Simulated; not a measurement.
The calculation used DFT PBE, scalar-relativistic, plane waves, PAW. All cells share a 420 eV cutoff and Γ-centred k meshes spaced at most about 0.3 Å⁻¹ (about 0.25 or finer for metals, 2π included). Spin is collinear in cells that carry moments; the others ran without spin or lost their moments.

Temperature and zero-point effects are left out.

Task: Order these relaxed structures of Al₃VF by energy, lowest first, with the energy over the lowest of them.
1.
(parallel moments up to 2.4 μB)
```xyz
5
Lattice="4.9692 0.0000 0.0000 0.0000 4.9692 0.0000 0.0000 0.0000 4.9692" Properties=species:S:1:pos:R:3 pbc="T T T"
Al    2.4846    0.0000    0.0000
Al    0.0000    2.4846    0.0000
Al    0.0000    0.0000    2.4846
V     0.0000    0.0000    0.0000
F     2.4846    2.4846    2.4846
```

2.
(no moments)
```xyz
5
Lattice="5.1564 0.0000 0.0000 0.0000 5.1564 0.0000 0.0000 0.0000 3.3864" Properties=species:S:1:pos:R:3 pbc="T T T"
Al    0.0000    2.5782    1.6932
Al    2.5782    0.0000    1.6932
Al    2.5782    2.5782    1.6932
V     0.0000    0.0000    0.0000
F     2.5782    2.5782    0.0000
```

3.
(no moments)
```xyz
5
Lattice="4.1768 0.0000 0.0000 0.0000 4.1768 0.0000 0.0000 0.0000 4.1768" Properties=species:S:1:pos:R:3 pbc="T T T"
Al    2.0884    2.0884    0.0000
Al    0.0000    2.0884    2.0884
Al    2.0884    0.0000    2.0884
V     0.0000    0.0000    0.0000
F     2.0884    2.0884    2.0884
```

4.
(no moments)
```xyz
5
Lattice="4.6313 0.0000 0.0000 0.0000 4.6313 0.0000 0.0000 0.0000 5.1522" Properties=species:S:1:pos:R:3 pbc="T T T"
Al    0.0000    2.3157    1.9915
Al    2.3157    0.0000    1.9915
Al    2.3157    2.3157    0.5096
V     2.3157    2.3157    3.0309
F     0.0000    0.0000    1.6094
```

Result: 3 (0 meV/atom), 4 (195 meV/atom), 2 (318 meV/atom), 1 (609 meV/atom). Forms: cell 3 antiperovskite type, Pm-3m; cell 4 P4mm; cell 2 P4/mmm; cell 1 antiperovskite type, Pm-3m. Counting Al or V atoms around F (for each partner element, those within 1.25 times its shortest distance or 1.15 times the sum of covalent radii, where it is the nearest in units of that sum or under 1.3; the shortest distance is added where it is long for a bond): cell 3 has F 6; cell 4 has F 4 from 2.3 Å; cell 2 has F 2; cell 1 has F 12 from 3.5 Å. All come from invented guesses. The lowest form computed isn't among them: it has space group Immm (No. 71), 15.3 Å³/atom and lies 85 meV/atom below the best shown.

No Hubbard U is applied to the 3d shell of V. The magnetic state reached may not be the lowest. Cells relaxed within their symmetry can be saddle points. Some types were kept out of the candidates beforehand, so the set may lack a known form.
